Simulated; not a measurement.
## Te2Pb5Se3 (I4/mmm) at 2 levels of theory

One geometry, relaxed with PBE; plane waves with PAW potentials, scalar-relativistic. No spin polarisation. Gaps are the least over mesh and band path; pressure is positive in compression.

```cif
data_structure
_symmetry_space_group_name_H-M 'I4/mmm'
_symmetry_Int_Tables_number 139
_cell_length_a 4.5080
_cell_length_b 4.5080
_cell_length_c 31.8075
_cell_angle_alpha 90.000
_cell_angle_beta 90.000
_cell_angle_gamma 90.000
_cell_volume 646.40
loop_
_atom_site_label
_atom_site_type_symbol
_atom_site_symmetry_multiplicity
_atom_site_Wyckoff_symbol
_atom_site_fract_x
_atom_site_fract_y
_atom_site_fract_z
_atom_site_occupancy
Te1 Te 4 e 0.50000 0.50000 0.39848 1
Pb1 Pb 4 e 0.50000 0.50000 0.29586 1
Pb2 Pb 4 e 0.00000 0.00000 0.40074 1
Pb3 Pb 2 a 0.00000 0.00000 0.00000 1
Se1 Se 2 b 0.50000 0.50000 0.00000 1
Se2 Se 4 e 0.50000 0.50000 0.19978 1
```

```csv
level,cutoff (eV),k mesh,gap (eV),pressure (GPa)
PBE,420,12×12×12,0.38,0.0
```

Problem. What comes out on the same cell with r2SCAN?

Solution.
```
 level  cutoff (eV)    k mesh  gap (eV)  pressure (GPa)
r2SCAN          500  12×12×12      0.62            -0.8
```

Spin-orbit coupling matters for the bands of heavy elements and is left out.

It was reached by relaxing an invented guess, and it needn't be the stable form of this composition.

Wall-clock times with 10 atoms in the input, where recorded: PBE single point, 13 min; PBE cell relaxation, 15 min; r2SCAN single point, 25 min. They ran on 4 threads of Intel Xeon at 2.5 GHz (Skylake/Cascade Lake). Each time covers all that its run computed. The hosts were shared with other jobs. The program was a development build.
